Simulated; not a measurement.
**Levels of theory for Cu₂Te (antifluorite)**

All numbers come from a plane-wave code. Non-magnetic throughout. Whether this structure exists isn't addressed.

The cell is Cu₂Te built on the antifluorite prototype; cell and atoms were relaxed with r2SCAN. The symmetry is Fm-3m (No. 225, cubic); conventional cell a = 6.119 Å, 19.09 Å³ an atom. Te has 8 Cu at 2.65 Å; Cu has 4 Te at 2.65 Å.

```cif
data_structure
_symmetry_space_group_name_H-M 'Fm-3m'
_symmetry_Int_Tables_number 225
_cell_length_a 6.1191
_cell_length_b 6.1191
_cell_length_c 6.1191
_cell_angle_alpha 90.000
_cell_angle_beta 90.000
_cell_angle_gamma 90.000
_cell_volume 229.12
loop_
_atom_site_label
_atom_site_type_symbol
_atom_site_symmetry_multiplicity
_atom_site_Wyckoff_symbol
_atom_site_fract_x
_atom_site_fract_y
_atom_site_fract_z
_atom_site_occupancy
Te1 Te 4 a 0.00000 0.00000 0.00000 1
Cu1 Cu 8 c 0.25000 0.75000 0.75000 1
```

Relaxed lattice by functional, symmetry kept:
```json
{"functional": "PBE", "k mesh": "6×6×6", "a (Å)": "6.176", "volume (Å³/atom)": "19.63"}
{"functional": "r2SCAN", "k mesh": "6×6×6", "a (Å)": "6.119", "volume (Å³/atom)": "19.09"}
{"functional": "PBEsol", "k mesh": "6×6×6", "a (Å)": "6.055", "volume (Å³/atom)": "18.50"}
{"functional": "LDA", "k mesh": "6×6×6", "a (Å)": "5.986", "volume (Å³/atom)": "17.87"}
{"functional": "HSE06", "k mesh": "4×4×4", "a (Å)": "6.190", "volume (Å³/atom)": "19.76"}
```

Band edges at fixed r2SCAN geometry:
```csv
level,k mesh,gap (eV),kind,edges,least direct gap (eV),rough cost
LDA,8×8×8,none (overlap 0.15),–,–,–,3 core-seconds
PBE,8×8×8,none (overlap 0.06),–,–,–,4 core-seconds
PBE+SOC,8×8×8,none (overlap 0.24),–,–,–,23 core-seconds
r2SCAN,8×8×8,0.27,direct,Γ,0.27,9 core-seconds
HSE06,6×6×6,0.89,direct,Γ,0.89,3 core-minutes
HSE06+SOC,4×4×4,0.71,direct,Γ,0.71,6 core-minutes
```
All runs use a smearing of 0.02 eV.
Wave cutoffs: 420 eV, 500 eV (r2SCAN).
Costs come from shared machines and give only the order; PBE's includes the band path.

With HSE06 the gap is 0.89 eV and direct, at Γ. With PBE+SOC the bands overlap by 0.24 eV (counted from 1, band 54 peaks at Γ and band 55 bottoms out at L): no gap.

The levels disagree on the kind of gap: direct with r2SCAN, HSE06, HSE06+SOC; no gap with LDA, PBE, PBE+SOC.

Only the levels marked +SOC include spin-orbit coupling.

Overlapping bands make a metal at that level, for which these meshes are coarse; small forces, stresses and energy differences are uncertain. A small overlap in a semilocal functional can be an artefact that a hybrid or GW lifts.

The meshes of the hybrids are coarse, so their gaps aren't converged to the digits shown.
